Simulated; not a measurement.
Trial structure of Ti₂W₃C₅, not yet relaxed:

```
Ti W C
1.0
     3.24638    0.00000    0.00000
    -1.62319    2.81145    0.00000
     0.00000    0.00000   15.84154
Ti W C
2 3 5
Cartesian
  0.0000 0.0000 11.0891
  0.0000 0.0000 4.7525
  0.0000 0.0000 14.2574
  0.0000 0.0000 1.5842
  0.0000 0.0000 7.9208
  1.6232 0.9371 12.6732
  1.6232 0.9371 0.0000
  1.6232 0.9371 3.1683
  1.6232 0.9371 6.3366
  1.6232 0.9371 9.5049
```

These are results of an electronic-structure code, DFT PBE, scalar-relativistic, plane waves, PAW, not measurements. Plane waves to 420 eV, a k mesh through Γ of 6×6×1 on the computed 10-atom cell and Gaussian smearing (0.10 eV); no spin polarisation.

Energies over the elements count from the elements' standard structures at the same level, with no fitted energy shifts.

Task: How far from equilibrium is it?

Result: The pressure is -50.7 GPa (the mean over three directions, positive in compression), the largest force is 1.36 eV/Å, and the energy is +0.70 eV/atom against the elements. The shortest distance is 2.45 Å.

Task: How much does it gain on relaxing, and where does it end?

Result: Relaxing gains about 0.84 eV/atom (the start's value is from the coarse mesh, so the gain is rough) in 18 ionic steps and ends at −0.14 eV/atom on the finer mesh. The symmetry stays P-6m2 (No. 187). The volume per atom shrinks by 26.7 %, from 14.5 to 10.6 Å³. The shortest distance goes from 2.45 Å (Ti–C and W–C) to 2.17 Å (W–C). Conventional cell: a = 2.954 Å, c = 14.021 Å. Ti has 6 C at 2.22–2.24 Å and 2 W at 2.79–2.80 Å; W on a site of symmetry 3m has 6 C at 2.17–2.22 Å, 1 Ti at 2.80 Å and 7 W at 2.85–2.95 Å; C on a site of symmetry 3m is surrounded by 3 W at 2.17 Å and 3 Ti at 2.24 Å; 3 more sites not described.

The last run used a 12×12×4 mesh (in the run's order of axes) for its 10-atom cell and Gaussian smearing of 0.10 eV. These runs have no spin–orbit coupling, which can matter for W. The cell is a metal run without spin; a magnetic state may lie lower. The reference form of C is held partly by dispersion forces, which this level lacks. The relaxation can't lower the symmetry of the start. Symmetry constrained the relaxation, so the result can be a saddle point.

Wall times with 10 atoms in the input, where recorded: PBE single point (2 runs), 8.2 to 33 s each; PBE cell relaxation (3 runs), 45 s to 4 min each. They ran on one thread of Intel Xeon Platinum 8259CL (Skylake/Cascade Lake). Launch command: `dft run input.yaml --threads 1 --pin off --max-ram 2560MiB --backend cpu --events-out ev --progress --plain --runs-dir out`. The times give a sense of scale, and aren't a controlled comparison. The hosts were shared, and the program was a development build.
